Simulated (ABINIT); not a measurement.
# PtS (F-43m) in ABINIT: reference runs

Reference runs on PtS: the cell as given and a disturbed copy.

Everything below comes from runs of ABINIT 10.8.3 (patched build). Logs are shortened: lines on timing, memory, paths and dates and some standing lists are left out, and cuts for length are marked. The log counts tension as positive stress, the text compression.

**1. The structure**

It takes space group F-43m (No. 216, cubic). The conventional cell has a = 5.791 Å, b = 5.791 Å, c = 5.791 Å, α = 90.00°, β = 90.00°, γ = 90.00°. Pt (site symmetry -43m) is surrounded by 4 S at 2.51 Å. S (site symmetry -43m) is surrounded by 4 Pt at 2.51 Å.

The cell comes from a database or a generator and needn't be the stable form of this composition.

**2. Single point, PBE**

run.abi

```
pp_dirpath "./"
pseudos "Pt.GGA_PBE-JTH.xml, S.GGA_PBE-JTH.xml"

structure "poscar:POSCAR"
natom 2

ecut 20.0
pawecutdg 40.0
pawxcdev 0

kptopt 1
ngkpt 8 8 8
nshiftk 1
shiftk 0.0 0.0 0.0

ixc 11

nband 12
occopt 3
tsmear 0.05 eV

nstep 100
tolvrs 1.0e-9

iomode 3
prtwf 0
prteig 0
prtebands 0
enunit 1
prtden 1
prtvha 1
prtvclmb 1
prtpot 1
```

POSCAR

```
PtS
1.0
    0.0000000000      2.8954083300      2.8954083300
    2.8954083300      0.0000000000      2.8954083300
    2.8954083300      2.8954083300      0.0000000000
Pt S
1 1
Direct
    0.0000000000      0.0000000000      0.0000000000  Pt
    0.2500000000      0.2500000000      0.2500000000  S
```

Potentials or basis: JTH PAW PBE v2.0.

Run with:

```sh
$ abinit run.abi > log 2>&1
```

run.abo:

```text
.Version 10.8.3 of ABINIT
 Symmetries : space group F-4 3 m (#216); Bravais cF (face-center cubic)
================================================================================
 Values of the parameters that define the memory need of the present run
     intxc =       0    ionmov =       0      iscf =      17    lmnmax =      18
     lnmax =       6     mgfft =      32  mpssoang =       3    mqgrid =    3001
     natom =       2  nloc_mem =       2    nspden =       1   nspinor =       1
    nsppol =       1      nsym =      24    n1xccc =       1    ntypat =       2
    occopt =       3   xclevel =       2
       mpw =        1424          nfft =       32768          nkpt =          29
 PAW method is used; the additional fine FFT grid is defined by:
   mgfftf=        48    nfftf =    110592
================================================================================
================================================================================

--------------------------------------------------------------------------------
------------- Echo of variables that govern the present computation ------------
--------------------------------------------------------------------------------
 -outvars: echo values of preprocessed input variables --------
            acell      1.0000000000E+00  1.0000000000E+00  1.0000000000E+00 Bohr
              amu      1.95080000E+02  3.20660000E+01
             ecut      2.00000000E+01 Hartree
           enunit           1
              ixc          11
         kptrlatt        8    0    0      0    8    0      0    0    8
          kptrlen      6.19032815E+01
            natom           2
            nband          12
            ngfft          32      32      32
          ngfftdg          48      48      48
             nkpt          29
            nstep         100
             nsym          24
           ntypat           2
           occopt           3
        pawecutdg      4.00000000E+01 Hartree
         pawxcdev           0
        prtebands           0
           prteig           0
           prtpot           1
         prtvclmb           1
           prtvha           1
            prtwf           0
            rprim      0.0000000000E+00  5.4715287664E+00  5.4715287664E+00
                       5.4715287664E+00  0.0000000000E+00  5.4715287664E+00
                       5.4715287664E+00  5.4715287664E+00  0.0000000000E+00
          spgroup         216
           tolvrs      1.00000000E-09
           tsmear      1.83746611E-03 Hartree
            typat      1  2
           useylm           1
           xangst      0.0000000000E+00  0.0000000000E+00  0.0000000000E+00
                       1.4477041650E+00  1.4477041650E+00  1.4477041650E+00
            xcart      0.0000000000E+00  0.0000000000E+00  0.0000000000E+00
                       2.7357643832E+00  2.7357643832E+00  2.7357643832E+00
             xred      0.0000000000E+00  0.0000000000E+00  0.0000000000E+00
                       2.5000000000E-01  2.5000000000E-01  2.5000000000E-01
            znucl       78.00000   16.00000

================================================================================

 chkinp: Checking input parameters for consistency.

================================================================================
== DATASET  1 ==================================================================

--- !DatasetInfo
iteration_state: {dtset: 1, }
dimensions: {natom: 2, nkpt: 29, mband: 12, nsppol: 1, nspinor: 1, nspden: 1, mpw: 1424, }
cutoff_energies: {ecut:  20.0, pawecutdg:  40.0, }
electrons: {nelect:   1.60000000E+01, charge:   0.00000000E+00, occopt:   3.00000000E+00, tsmear:   1.83746611E-03, }
meta: {optdriver: 0, ionmov: 0, optcell: 0, iscf: 17, paral_kgb: 0, }
...

 Exchange-correlation functional for the present dataset will be:
  GGA: Perdew-Burke-Ernzerhof functional - ixc=11
  J.P.Perdew, K.Burke, M.Ernzerhof, PRL 77, 3865 (1996)

 Real(R)+Recip(G) space primitive vectors, cartesian coordinates (Bohr,Bohr^-1):
 R(1)=  0.0000000  5.4715288  5.4715288  G(1)= -0.0913821  0.0913821  0.0913821
 R(2)=  5.4715288  0.0000000  5.4715288  G(2)=  0.0913821 -0.0913821  0.0913821
 R(3)=  5.4715288  5.4715288  0.0000000  G(3)=  0.0913821  0.0913821 -0.0913821
 Unit cell volume ucvol=  3.2760918E+02 bohr^3
 Angles (23,13,12)=  6.00000000E+01  6.00000000E+01  6.00000000E+01 degrees

 Coarse grid specifications (used for wave-functions):

 getcut: wavevector=  0.0000  0.0000  0.0000  ngfft=  32  32  32
         ecut(hartree)=     20.000   => boxcut(ratio)=   2.05422

 Fine grid specifications (used for densities):

 getcut: wavevector=  0.0000  0.0000  0.0000  ngfft=  48  48  48
         ecut(hartree)=     40.000   => boxcut(ratio)=   2.17883

--- Pseudopotential description ------------------------------------------------
- pspini: atom type   1  psp file is ./Pt.GGA_PBE-JTH.xml
 Pseudopotential format is: paw10
 basis_size (lnmax)=  6 (lmn_size= 18), orbitals=   0   0   1   1   2   2
 Spheres core radius: rc_sph= 2.51621648
 Shapefunction is SIN type: shapef(r)=[sin(pi*r/rshp)/(pi*r/rshp)]**2
 Radius for shape functions =  2.25451594
 Compensation charge density is not taken into account in XC energy/potential

- pspini: atom type   2  psp file is ./S.GGA_PBE-JTH.xml
 Pseudopotential format is: paw10
 basis_size (lnmax)=  4 (lmn_size=  8), orbitals=   0   0   1   1
 Spheres core radius: rc_sph= 1.90380259
 Shapefunction is SIN type: shapef(r)=[sin(pi*r/rshp)/(pi*r/rshp)]**2
 Radius for shape functions =  1.40128485
 Compensation charge density is not taken into account in XC energy/potential

   5.62040222E+02                                ecore*ucvol(ha*bohr**3)
--------------------------------------------------------------------------------

[... 7 lines left out ...]

     iter   Etot(hartree)      deltaE(h)  residm     nres2
 ETOT  1  -37.250547085136    -3.725E+01 6.528E-02 1.262E+01
 ETOT  2  -37.395270422397    -1.447E-01 7.039E-03 1.829E+01
 ETOT  3  -37.322958618443     7.231E-02 6.849E-03 1.799E+00
 ETOT  4  -37.327246299220    -4.288E-03 2.288E-03 1.699E-01
 ETOT  5  -37.327054036244     1.923E-04 1.675E-03 1.521E-02
 ETOT  6  -37.327236895488    -1.829E-04 4.248E-04 3.072E-02
 ETOT  7  -37.327173008541     6.389E-05 9.118E-04 1.449E-02
 ETOT  8  -37.327167459115     5.549E-06 4.207E-04 8.126E-03
 ETOT  9  -37.327161379169     6.080E-06 7.209E-04 3.276E-03
 ETOT 10  -37.327157417557     3.962E-06 2.929E-04 3.759E-04
 ETOT 11  -37.327158040504    -6.229E-07 4.120E-04 4.451E-05
 ETOT 12  -37.327158104119    -6.362E-08 1.543E-04 2.388E-05
 ETOT 13  -37.327158073314     3.080E-08 1.797E-04 5.139E-06
 ETOT 14  -37.327158071230     2.084E-09 6.839E-05 5.860E-07
 ETOT 15  -37.327158072921    -1.691E-09 5.542E-05 1.961E-07
 ETOT 16  -37.327158072758     1.627E-10 2.874E-05 4.632E-08
 ETOT 17  -37.327158072707     5.090E-11 6.474E-06 1.737E-09
 ETOT 18  -37.327158072728    -2.050E-11 7.575E-06 2.805E-10

 At SCF step   18       nres2   =  2.80E-10 < tolvrs=  1.00E-09 =>converged.

 Cartesian components of stress tensor (hartree/bohr^3)
  sigma(1 1)=  4.60851307E-04  sigma(3 2)=  0.00000000E+00
  sigma(2 2)=  4.60851307E-04  sigma(3 1)=  0.00000000E+00
  sigma(3 3)=  4.60851307E-04  sigma(2 1)=  0.00000000E+00

--- !ResultsGS
iteration_state: {dtset: 1, }
comment   : Summary of ground state results
lattice_vectors:
- [  0.0000000,   5.4715288,   5.4715288, ]
- [  5.4715288,   0.0000000,   5.4715288, ]
- [  5.4715288,   5.4715288,   0.0000000, ]
lattice_lengths: [   7.73791,    7.73791,    7.73791, ]
lattice_angles: [ 60.000,  60.000,  60.000, ] # degrees, (23, 13, 12)
lattice_volume:   3.2760918E+02
convergence: {deltae: -2.050E-11, res2:  2.805E-10, residm:  7.575E-06, diffor: null, }
etotal    :  -3.73271581E+01
entropy   :   0.00000000E+00
fermie    :   1.36828487E-01
cartesian_stress_tensor: # hartree/bohr^3
- [  4.60851307E-04,   0.00000000E+00,   0.00000000E+00, ]
- [  0.00000000E+00,   4.60851307E-04,   0.00000000E+00, ]
- [  0.00000000E+00,   0.00000000E+00,   4.60851307E-04, ]
pressure_GPa:  -1.3559E+01
xred      :
- [  0.0000E+00,   0.0000E+00,   0.0000E+00, Pt]
- [  2.5000E-01,   2.5000E-01,   2.5000E-01,  S]
cartesian_forces: # hartree/bohr
- [  7.68936497E-31,   7.68936497E-31,  -2.30680949E-30, ]
- [ -7.68936497E-31,  -7.68936497E-31,   2.30680949E-30, ]
force_length_stats: {min:   2.55027385E-30, max:   2.55027385E-30, mean:   2.55027385E-30, }
...

 Integrated electronic density in atomic spheres:
 ------------------------------------------------
 Atom  Sphere_radius  Integrated_density
    1        2.51622          8.39271262
    2        1.90380          3.45329026

================================================================================

 ----iterations are completed or convergence reached----

 Mean square residual over all n,k,spin=   53.404E-09; max=  75.750E-07
 reduced coordinates (array xred) for    2 atoms
       0.000000000000      0.000000000000      0.000000000000
       0.250000000000      0.250000000000      0.250000000000
 rms dE/dt=  2.6609E-29; max dE/dt=  3.3658E-29; dE/dt below (all hartree)
    1      -0.000000000000     -0.000000000000      0.000000000000
    2      -0.000000000000     -0.000000000000      0.000000000000

 cartesian coordinates (angstrom) at end:
    1      0.00000000000000     0.00000000000000     0.00000000000000
    2      1.44770416500000     1.44770416500000     1.44770416500000

 cartesian forces (hartree/bohr) at end:
    1      0.00000000000000     0.00000000000000    -0.00000000000000
    2     -0.00000000000000    -0.00000000000000     0.00000000000000
 frms,max,avg= 1.4724013E-30 2.3068095E-30   0.000E+00  0.000E+00  0.000E+00 h/b

 cartesian forces (eV/Angstrom) at end:
    1      0.00000000000000     0.00000000000000    -0.00000000000000
    2     -0.00000000000000    -0.00000000000000     0.00000000000000
 frms,max,avg= 7.5713919E-29 1.1862091E-28   0.000E+00  0.000E+00  0.000E+00 e/A
 length scales=  1.000000000000  1.000000000000  1.000000000000 bohr
              =  0.529177210544  0.529177210544  0.529177210544 angstroms
 Fermi (or HOMO) energy (eV) =   3.72329   Average Vxc (eV)=  -9.28632
 Eigenvalues (   eV  ) for nkpt=  29  k points:
 kpt#   1, nband= 12, wtk=  0.00195, kpt=  0.0000  0.0000  0.0000 (reduced coord)
 -10.01156   -1.16925   -1.16925   -1.16925    1.42805    1.42805    4.31173    5.37132
   5.37132    5.37132   10.59824   10.59824
 prteigrs : prtvol=0 or 1, do not print more k-points.

--- !EnergyTerms
iteration_state     : {dtset: 1, }
comment             : Components of total free energy in Hartree
kinetic             :  1.24647042929696E+01
hartree             :  7.07060976709431E+00
xc                  : -6.42382208065077E+00
Ewald energy        : -3.28872235355210E+01
psp_core            :  1.71558144546533E+00
local_psp           : -2.37114084988810E+01
PAW spherical_terms :  4.44525298944104E+00
internal            : -3.73263056200825E+01
'-kT*entropy'       : -8.32091655632600E-04
total_energy        : -3.73271377117382E+01
total_energy_eV     : -1.01572316173103E+03
...

--- !EnergyTermsDC
iteration_state     : {dtset: 1, }
comment             : '"Double-counting" decomposition of free energy'
band_energy         : -3.05697176428954E-01
Ewald energy        : -3.28872235355210E+01
psp_core            :  1.71558144546533E+00
xc_dc               : -6.56286803205882E+00
PAW spherical_terms :  7.13881317471386E-01
internal            : -3.73263259810720E+01
'-kT*entropy'       : -8.32091655632600E-04
total_energy_dc     : -3.73271580727277E+01
total_energy_dc_eV  : -1.01572371578178E+03
...

--- !EnergyTermsWithPAWCore
iteration_state     : {dtset: 1, }
comment             : 'Components of total free energy, including PAW core contributions'
Total energy        : -1.88129175326205E+04
Total energy DC     : -1.88129175529815E+04
Total energy (eV)   : -5.11925565393923E+05
Total energy DC (eV): -5.11925565947974E+05
...

 Cartesian components of stress tensor (hartree/bohr^3)
  sigma(1 1)=  4.60851307E-04  sigma(3 2)=  0.00000000E+00
  sigma(2 2)=  4.60851307E-04  sigma(3 1)=  0.00000000E+00
  sigma(3 3)=  4.60851307E-04  sigma(2 1)=  0.00000000E+00

-Cartesian components of stress tensor (GPa)         [Pressure= -1.3559E+01 GPa]
- sigma(1 1)=  1.35587136E+01  sigma(3 2)=  0.00000000E+00
- sigma(2 2)=  1.35587136E+01  sigma(3 1)=  0.00000000E+00
- sigma(3 3)=  1.35587136E+01  sigma(2 1)=  0.00000000E+00

== END DATASET(S) ==============================================================
================================================================================

 -outvars: echo values of variables after computation  --------
            acell      1.0000000000E+00  1.0000000000E+00  1.0000000000E+00 Bohr
           etotal     -3.7327158073E+01
            fcart      7.6893649669E-31  7.6893649669E-31 -2.3068094901E-30
                      -7.6893649669E-31 -7.6893649669E-31  2.3068094901E-30
            rprim      0.0000000000E+00  5.4715287664E+00  5.4715287664E+00
                       5.4715287664E+00  0.0000000000E+00  5.4715287664E+00
                       5.4715287664E+00  5.4715287664E+00  0.0000000000E+00
           strten      4.6085130746E-04  4.6085130746E-04  4.6085130746E-04
                       0.0000000000E+00  0.0000000000E+00  0.0000000000E+00
           xangst      0.0000000000E+00  0.0000000000E+00  0.0000000000E+00
                       1.4477041650E+00  1.4477041650E+00  1.4477041650E+00
             xred      0.0000000000E+00  0.0000000000E+00  0.0000000000E+00
                       2.5000000000E-01  2.5000000000E-01  2.5000000000E-01
 Calculation completed.
```

Wall time 27 s (1 thread of Arm Neoverse V1, shared host); peak memory 0.13 GiB.

What came out:

| Item | Value |
| --- | --- |
| Free energy | -1015.7237 eV |
| Pressure | -13.6 GPa |
| Band gap on the k mesh | none (metal or under the smearing width) |
| Valence electrons inside the program's atomic spheres | Pt 8.39; S 3.45 |

Spin-orbit coupling is left out, which matters for the levels of Pt.

**3. Single point, PBE (atoms moved at random, drawn with an rms of 0.05 Å)**

Changes to run.abi since step 2:

```diff
@@ -3,4 +3,17 @@
 
-structure "poscar:POSCAR"
+acell 7.7379101831 7.7379101831 7.7379101831
+rprim
+     0.0000000000     0.7071067812     0.7071067812
+     0.7071067812     0.0000000000     0.7071067812
+     0.7071067812     0.7071067812     0.0000000000
+ntypat 2
+znucl 78 16
 natom 2
+typat 1 2
+xred
+     0.0025680000    -0.0003260000     0.0015210000
+     0.2423820000     0.2417030000     0.2666470000
+chkprim 0
+chksymtnons 0
+tolsym 1.0e-6
```

Potentials or basis: JTH PAW PBE v2.0.

Run with:

```sh
$ abinit run.abi > log 2>&1
```

Wall time 3.4 min (1 thread of Arm Neoverse V1, shared host); peak memory 0.28 GiB.

It converged, with:

```yaml
Free_energy: -1015.7215 eV
Pressure: -13.5 GPa
Largest_force: 0.069 eV/Å
Band_gap_on_the_k_mesh: none (metal or under the smearing width)
Valence_electrons_inside_the_program's_atomic_spheres: Pt 8.39; S 3.43
```

Forces in eV/Å, atoms in the order of the input:
```
Pt   0.025  0.019 -0.061
S   -0.025 -0.019  0.061
```

Stress tensor (GPa, compression positive):
```
-13.46  -0.24   0.05
 -0.24 -13.46   0.09
  0.05   0.09 -13.44
```

Levels at points of the mesh, in eV from the Fermi level:
```csv
k point,band 4,band 5,band 6,band 7,band 8,band 9,band 10,band 11,band 12
"(0.00, 0.00, 0.00)",-4.79,-2.30,-2.29,0.58,1.55,1.65,1.76,6.87,6.90
"(0.50, 0.00, 0.00)",-4.64,-2.16,-2.09,-1.88,0.48,0.57,2.74,7.32,7.64
"(0.00, 0.50, 0.00)",-4.62,-2.17,-2.09,-1.90,0.45,0.55,2.75,7.34,7.63
"(0.50, 0.50, 0.00)",-3.84,-2.27,-1.95,-1.92,-1.11,-0.90,4.62,4.87,8.98
"(0.00, 0.00, 0.50)",-4.45,-2.19,-2.15,-2.06,0.25,0.32,2.87,7.49,7.76
"(0.50, 0.00, 0.50)",-3.95,-2.28,-1.94,-1.92,-1.04,-0.97,4.64,4.85,8.98
"(0.00, 0.50, 0.50)",-3.93,-2.28,-1.94,-1.92,-1.05,-0.96,4.64,4.85,8.98
"(0.50, 0.50, 0.50)",-4.54,-2.20,-2.10,-1.97,0.34,0.46,2.81,7.40,7.64
```

Spin-orbit coupling is left out, which matters for the levels of Pt.
